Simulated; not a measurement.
Two free-standing sheets computed with a PAW code: MgF2 (2H monolayer, relaxed with r2SCAN, a = 2.937 Å); WSi2N4 (MoSi2N4-type monolayer, relaxed with r2SCAN, a = 2.896 Å). These are one-electron levels of isolated sheets against the vacuum level; interface dipoles and quasiparticle corrections are left out. Computed values alone, no measurements; non-magnetic cells, some hypothetical.

```tsv
level	MgF2 valence top (eV)	MgF2 conduction bottom (eV)	WSi2N4 valence top (eV)	WSi2N4 conduction bottom (eV)
PBE	-9.95	-3.89	-5.04	-2.92
r2SCAN	-10.49	-3.54	-5.17	-2.95
HSE06	-11.65	-3.37	-5.53	-2.83
PBE0	-12.07	-3.02	-5.88	-2.50
```

(1) Work out the band offsets of the pair with HSE06.

(2) Which type of alignment is that, and where do carriers collect?

(3) What is the lattice mismatch?

(4) Do the edges of WSi2N4 straddle the water redox levels at pH 0, −4.44 and −5.67 eV?

## Answers

(1) Valence offset: -5.53 − (-11.65) = 6.12 eV, with WSi2N4 on top. Conduction offset: |-3.37 − (-2.83)| = 0.54 eV, with MgF2 lower.

(2) Type II: holes collect in WSi2N4 and electrons in MgF2, across an interlayer gap of -3.37 − (-5.53) = 2.16 eV. All levels in the table give this type.

(3) (2.896 − 2.937)/2.937 = -1.4 %, small enough for a commensurate stack with little strain.

(4) The conduction bottom, -2.83 eV, lies 1.61 eV above H⁺/H₂, and the valence top, -5.53 eV, 0.14 eV above O₂/H₂O: too close to call, since an edge lies within 0.15 eV of a redox level.

Spin-orbit coupling is left out, which matters wherever the heavy atoms make up the band edges.

The meshes of the hybrids are coarse, so their gaps aren't converged to the digits shown.

Timing: 12 timed runs behind this (inputs of 3 to 7 atoms) took 5.3 to 83 s of wall time each (median 33 s), on 2 to 4 threads of AMD EPYC 7R13 (Zen 3) or Arm Neoverse V2, plus one NVIDIA H100 GPU for 4 of the runs. For example: PBE band structure (2 runs), 5.3 to 7.3 s each on 2 to 4 threads; PBE relaxation (2 runs), 28 to 83 s each on 2 to 4 threads, plus one NVIDIA H100 GPU for one of the runs. The times give a sense of scale, and aren't a controlled comparison. The hosts were shared, and the program was a development build.
